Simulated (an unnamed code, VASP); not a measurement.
# One calculation of SnS, two programs

File INCAR:

```
PREC = Accurate ; ENCUT = 520
EDIFF = 1E-6 ; ISMEAR = -1
SIGMA = 0.02 ; LREAL = False
LASPH = True ; NELM = 100
ALGO = Normal ; ISIF = 2
LWAVE = False ; LCHARG = True
GGA = PE ; LELF = True
LVHAR = True ; NBANDS = 17
```

File KPOINTS:

```
regular mesh
0
Gamma
  8 8 8
```

POSCAR

```
SnS
1.0
    0.0000000000      3.2773870161      3.1560648407
    3.2773870161      0.0000000000      3.1560648407
    3.2773870161      3.2773870161      0.0000000000
Sn S
1 1
Direct
    0.0000000000      0.0000000000      0.0000000000
    0.2500000000      0.2500000000      0.2500000000
```

Input for the unnamed code:

```yaml
crystal:
  lattice:
    - [0.0, 3.2773870161, 3.1560648407]
    - [3.2773870161, 0.0, 3.1560648407]
    - [3.2773870161, 3.2773870161, 0.0]
  atoms:
    - { symbol: Sn, position: [0.0, 0.0, 0.0] }
    - { symbol: S, position: [0.25, 0.25, 0.25] }
kpoints:
  mp_grid: { grid: [8, 8, 8] }
  band_path:
    path:
      - [0.0, 0.0, 0.0]
      - [-0.5, -0.5, 0.0]
      - [-0.375, -0.375, 0.25]
      - [-0.375, 0.0, 0.375]
      - [0.0, 0.0, 0.5]
      - [-0.5, -0.25, 0.25]
    npoints: 1
hamiltonian:
  xc: pbe
scf:
  occupations: { method: fermi_dirac, width: 0.02 }
  n_extra_bands: 4
output:
  forces: true
  stress: true
  eigenvalues: true
```

Change from the starting cell: epitaxial_xy strain +1.1%.

Alike in both runs: task single point; functional PBE; k mesh 8 × 8 × 8; occupations fermi-dirac, width 0.02 eV; no spin polarisation.

```csv
,VASP,unnamed code
version,VASP 6.6.1,unnamed code
potentials or method,"VASP PAW PBE potentials, release 64 (Sn_d, S)","plane waves, PAW"
plane-wave cutoff (eV),520,420
valence electrons in the cell,20,20
```

|  | VASP | unnamed code | unnamed code less VASP |
| --- | --- | --- | --- |
| pressure (GPa) | 0.8 | 0.8 | +0.04 |
| largest component of the traceless stress (GPa) | 0.07 | 0.07 | 0.000 |

The functional is the same, so the differences come from potentials, cutoffs and numerics.

Run times:

- unnamed code: 3.4 s of wall time on 4 threads (processor not recorded), started by `dft run input.yaml --threads 4 --pin off --max-ram 3686MiB --backend cpu --events-out ev --progress --plain --runs-dir out`.

Each run was timed once on a shared host, so it is rough. A time includes anything else that the run computed. The unnamed code was a development build. These times show the scale of the cost.
